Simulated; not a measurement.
AlGaN₂, ordered on the zincblende lattice with 4 atoms a cell was relaxed with r2SCAN, strained in 2 ways (changes of length per length), its atoms relaxed again with r2SCAN, and run with HSE06 in a PAW code. Spin-unpolarised throughout. Whether this structure exists isn't addressed.

Uniaxial +1.0 % along x, other directions held. Input:
```yaml
crystal:
  lattice:
    - [3.1698539045, 0.0, 0.0]
    - [0.0, 3.1384692123, 0.0]
    - [0.0, 0.0, 4.4227207168]
  atoms:
    - { symbol: Al, position: [0.0, 0.0, -0.0006120304] }
    - { symbol: "N", position: [0.0, 0.5, 0.2397074195] }
    - { symbol: Ga, position: [0.5, 0.5, 0.4992501852] }
    - { symbol: "N", position: [0.5, 0.0, 0.7616544257] }
kpoints:
  mp_grid: { grid: [6, 6, 4] }
  band_path:
    path:
      - [0.0, 0.0, 0.0]
      - [0.0, 0.5, 0.0]
      - [0.5, 0.5, 0.0]
      - [0.0, 0.0, 0.5]
      - [0.0, 0.5, 0.5]
      - [0.5, 0.5, 0.5]
    npoints: 1
hamiltonian:
  xc: hse06
scf:
  occupations: { method: fixed }
  n_extra_bands: 5
output:
  forces: true
  stress: true
  eigenvalues: true
```

Main results, then levels in eV from the Fermi energy at the points of the path (names of the unstrained zone, bands numbered from 0):
```
Crystal: 4 atoms, lattice volume = 43.999 Å³
Basis set: ecut = 420 eV, 855 PW (Γ)
Symmetry: 4 space group operations
Space group: Pmm2 (ITA 25)
k-points: 48 of 144 (time reversal used)
Free energy (F): -5093.040983 eV
Fermi energy:    7.466467 eV
--- Forces (eV/Å), atoms counted from 1 ---
  atom   1  Al      0.00000      0.00000    -0.00007
  atom   2  N       0.00000      0.00000      0.03047
  atom   3  Ga      0.00000      0.00000    -0.00021
  atom   4  N       0.00000      0.00000    -0.03017
--- Stress (GPa, compression-positive) ---
       -4.281187       0.000000       0.000000
        0.000000      -0.797218       0.000000
        0.000000       0.000000      -1.904940
  P = ⅓ Tr σ = -2.3278 GPa (-23.278 kbar)
```
```tsv
point	band_8	band_9	band_10	band_11	band_12	band_13	band_14	band_15
Γ	-2.623	-2.486	-0.219	-0.069	0.000	4.050	4.669	8.966
X	-4.845	-3.108	-3.042	-1.199	-0.767	8.541	8.676	9.360
M	-5.440	-2.505	-2.432	-2.423	-2.381	4.455	4.464	7.863
Z	-2.745	-1.796	-1.691	-1.148	-1.027	6.504	6.743	9.540
R	-6.646	-1.175	-0.971	-0.651	-0.644	6.583	7.877	10.816
A	-4.758	-4.200	-3.602	-3.397	-3.397	7.494	7.522	10.697
```

The HSE06 gap is direct at Γ: 4.05 eV. The mean pressure at these positions is -2.3 GPa, compression counted positive. The stress of a hybrid is loosely converged here.

Xy shear, engineering strain (angle) -2.77 %. These blocks change:
```yaml
crystal:
  lattice:
    - [3.1384692123, -0.0434677986, 0.0]
    - [-0.0434677986, 3.1384692123, 0.0]
    - [0.0, 0.0, 4.4227207168]
  atoms:
    - { symbol: Al, position: [0.0, 0.0, 0.0] }
    - { symbol: "N", position: [0.0, 0.5, 0.2390927583] }
    - { symbol: Ga, position: [0.5, 0.5, 0.5] }
    - { symbol: "N", position: [0.5, 0.0, 0.7609072417] }
output:
  forces: true
  stress: true
  eigenvalues: true
  write_density: true
  write_potential: true
  elf: true
  volumetric_format: npy
```

```
Crystal: 4 atoms, lattice volume = 43.555 Å³
Basis set: ecut = 420 eV, 847 PW (Γ)
Symmetry: 4 space group operations
Space group: C222 (ITA 21)
k-points: 39 of 144 (time reversal used)
Free energy (F): -5093.039836 eV
Fermi energy:    7.626915 eV
--- Forces (eV/Å), atoms counted from 1 ---
  atom   1  Al      0.00000      0.00000      0.00000
  atom   2  N       0.00000      0.00000      0.02968
  atom   3  Ga      0.00000      0.00000      0.00000
  atom   4  N       0.00000      0.00000    -0.02968
--- Stress (GPa, compression-positive) ---
       -0.388974       1.947685       0.000000
        1.947685      -0.388974       0.000000
        0.000000       0.000000      -0.232348
  P = ⅓ Tr σ = -0.3368 GPa (-3.368 kbar)
```
```tsv
point	band_8	band_9	band_10	band_11	band_12	band_13	band_14	band_15
Γ	-2.586	-2.578	-0.267	-0.125	0.000	4.102	4.671	9.051
X	-4.919	-3.209	-3.138	-1.190	-0.745	8.583	8.771	9.470
M	-5.465	-2.643	-2.616	-2.387	-2.376	4.350	4.511	7.840
Z	-2.801	-1.803	-1.749	-1.135	-1.086	6.517	6.748	9.615
R	-6.750	-1.184	-1.050	-0.684	-0.594	6.668	7.947	10.852
A	-4.835	-4.252	-3.654	-3.464	-3.455	7.451	7.491	10.741
```

HSE06 gives a direct gap of 4.10 eV at Γ. The mean pressure at these positions is -0.3 GPa, compression counted positive. (The program warns that its thresholds are loose for a hybrid's stress.)

The meshes of the hybrids are coarse, so their gaps aren't converged to the digits shown.

Of two timed runs behind this (HSE06 single point; inputs of 4 atoms), the shorter took 25 s of wall time and the longer 30 s, on 4 threads (processor not recorded). Launch command: `dft run input.yaml --threads 4 --pin off --max-ram 3686MiB --backend cpu --events-out ev --progress --plain --runs-dir out`. The program was a development build.
